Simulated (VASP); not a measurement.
# Lu: nudged elastic band

Lu, defect, 15 atoms in the cell. PBE, nudged elastic band; PAW potentials Lu (PBE set).

Path: a Lu atom hops into a neighbouring Lu vacancy; Moving images: 1.

## Input

INCAR.step1:
```
ALGO = Normal
EDIFF = 1E-6
EDIFFG = -0.02
ENCUT = 250
IBRION = 2
ISIF = 2
ISMEAR = 1
KPAR = 8
LASPH = True
LCHARG = False
LREAL = False
LWAVE = False
NELM = 100
NSW = 100
POTIM = 0.5
PREC = Normal
SIGMA = 0.1
```

INCAR.step3, as INCAR.step1 but for:
```
- EDIFFG = -0.02
- IBRION = 2
- ISIF = 2
- POTIM = 0.5
+ EDIFFG = -0.05
+ IBRION = 1
+ IMAGES = 1
+ POTIM = 0.3
+ SPRING = -5
```

KPOINTS:
```
k-points
0
Gamma
  4 4 2
```

00/POSCAR:
```
Lu
1.0
    7.0062000000      0.0000000000      0.0000000000
   -3.5031000000      6.0675471840      0.0000000000
    0.0000000000      0.0000000000     11.1018000000
Lu
15
Direct
    0.3333333334      0.1666666667      0.8750000000
    0.3376383565      0.6688191781      0.3750000000
    0.3311682047      0.6655841023      0.8750000000
    0.8311808219      0.1623616436      0.3750000000
    0.8344158977      0.1688317954      0.8750000000
    0.8311808219      0.6688191781      0.3750000000
    0.8344158977      0.6655841023      0.8750000000
    0.1663039280      0.3336960720      0.1245412199
    0.1663039280      0.3336960720      0.6254587801
    0.1663039280      0.8326078561      0.1245412199
    0.1663039280      0.8326078561      0.6254587801
    0.6673921439      0.3336960720      0.1245412199
    0.6673921439      0.3336960720      0.6254587801
    0.6666666666      0.8333333333      0.1261467387
    0.6666666666      0.8333333333      0.6238532613
```

01/POSCAR:
```
Lu
1.0
    7.0062000000      0.0000000000      0.0000000000
   -3.5031000000      6.0675471840      0.0000000000
    0.0000000000      0.0000000000     11.1018000000
Lu
15
Direct
    0.3279585155      0.1720414846      0.8664373880
    0.3301110271      0.6736599533      0.3668959453
    0.3268759512      0.6720424154      0.8664373880
    0.8263400467      0.1698889730      0.3668959453
    0.8279575846      0.1731240489      0.8664373880
    0.8267015221      0.6732984779      0.3660947794
    0.8283190600      0.6716809400      0.8672385540
    0.2444438128      0.2555561872      0.2416665553
    0.1609297417      0.3390702583      0.6168960567
    0.1587840575      0.8374533081      0.1164372766
    0.1620107537      0.8390666562      0.6168960567
    0.6625466919      0.3412159425      0.1164372766
    0.6609333438      0.3379892463      0.6168960567
    0.6621839532      0.8378160467      0.1172400360
    0.6605706051      0.8394293948      0.6160932973
```

02/POSCAR:
```
Lu
1.0
    7.0062000000      0.0000000000      0.0000000000
   -3.5031000000      6.0675471840      0.0000000000
    0.0000000000      0.0000000000     11.1018000000
Lu
15
Direct
    0.3225836977      0.1774163024      0.8578747760
    0.3225836977      0.6785007285      0.3587918907
    0.3225836977      0.6785007285      0.8578747760
    0.8214992715      0.1774163024      0.3587918907
    0.8214992715      0.1774163024      0.8578747760
    0.8222222223      0.6777777777      0.3571895587
    0.8222222223      0.6777777777      0.8594771079
    0.3225836976      0.1774163024      0.3587918907
    0.1555555555      0.3444444445      0.6083333333
    0.1512641870      0.8422987602      0.1083333333
    0.1577175793      0.8455254563      0.6083333333
    0.6577012398      0.3487358130      0.1083333333
    0.6544745437      0.3422824207      0.6083333333
    0.6577012397      0.8422987602      0.1083333333
    0.6544745436      0.8455254563      0.6083333333
```

POSCAR.step1:
```
Lu
1.0
    7.0062000000      0.0000000000      0.0000000000
   -3.5031000000      6.0675471840      0.0000000000
    0.0000000000      0.0000000000     11.1018000000
Lu
15
Direct
    0.3333333334      0.1666666667      0.8750000000
    0.3333333334      0.6666666666      0.3750000000
    0.3333333334      0.6666666666      0.8750000000
    0.8333333334      0.1666666667      0.3750000000
    0.8333333334      0.1666666667      0.8750000000
    0.8333333334      0.6666666666      0.3750000000
    0.8333333334      0.6666666666      0.8750000000
    0.1666666666      0.3333333334      0.1250000000
    0.1666666666      0.3333333334      0.6250000000
    0.1666666666      0.8333333333      0.1250000000
    0.1666666666      0.8333333333      0.6250000000
    0.6666666667      0.3333333334      0.1250000000
    0.6666666667      0.3333333334      0.6250000000
    0.6666666666      0.8333333333      0.1250000000
    0.6666666666      0.8333333333      0.6250000000
```

POSCAR.step2:
```
Lu
1.0
    7.0062000000      0.0000000000      0.0000000000
   -3.5031000000      6.0675471840      0.0000000000
    0.0000000000      0.0000000000     11.1018000000
Lu
15
Direct
    0.3333333334      0.1666666667      0.8750000000
    0.3333333334      0.6666666666      0.3750000000
    0.3333333334      0.6666666666      0.8750000000
    0.8333333334      0.1666666667      0.3750000000
    0.8333333334      0.1666666667      0.8750000000
    0.8333333334      0.6666666666      0.3750000000
    0.8333333334      0.6666666666      0.8750000000
    0.3333333333      0.1666666667      0.3750000000
    0.1666666666      0.3333333334      0.6250000000
    0.1666666666      0.8333333333      0.1250000000
    0.1666666666      0.8333333333      0.6250000000
    0.6666666667      0.3333333334      0.1250000000
    0.6666666667      0.3333333334      0.6250000000
    0.6666666666      0.8333333333      0.1250000000
    0.6666666666      0.8333333333      0.6250000000
```

Commands (each step's output is kept before the next begins):
```
cat potpaw_PBE.64/Lu/POTCAR > POTCAR
cp INCAR.step1 INCAR
cp POSCAR.step1 POSCAR
mpirun -np 8 vasp_std > vasp.out
cp POSCAR.step2 POSCAR
mpirun -np 8 vasp_std > vasp.out
# 00 and 02 hold the relaxed ends; the images between are interpolated (pair-distance (IDPP))
cp INCAR.step3 INCAR
mpirun -np 8 vasp_std > vasp.out
```

## Result

- Barrier (eV): 0.622
- Barrier of the reverse step (eV): 0.622
- Energy of the second end over the first (eV): 0.000
- Top of the path (share of its length): 0.50
- Length of the path (Å): 3.68
- Steps of the band: 11
- Ionic steps, all stages: 17
- Electronic steps, all stages: 207

Energy along the relaxed band:

| Image | Distance along the path (Å) | Energy above the first end (eV) | Slope along the path (eV/Å) | Largest force across the path (eV/Å) |
|---|---|---|---|---|
| 0 | 0.000 | 0.000 | relaxed end |  |
| 1 | 1.838 | 0.622 | 0.000 | 0.032 |
| 2 | 3.675 | -0.000 | relaxed end |  |

The cell is Lu (16 atoms) with one Lu atom missing.

The two ends have the same energy within 0.01 eV.

Limits: the cutoff lies under the usual one of these potentials, so the numbers hold a basis-set error; the cell holds 15 atoms, so the vacancy or interstitial meets its own images and the barrier isn't that of a lone defect; the middle image stays on the straight, symmetric line between the sites; a way around it wasn't tried; a single image in the middle can't show two humps with a dip between them, and says nothing of the springs.

VASP 6.6.1 took 1759 s on 8 cores (Intel Xeon Platinum 8259CL @ 2.50GHz (Skylake/Cascade Lake)), a shared host.
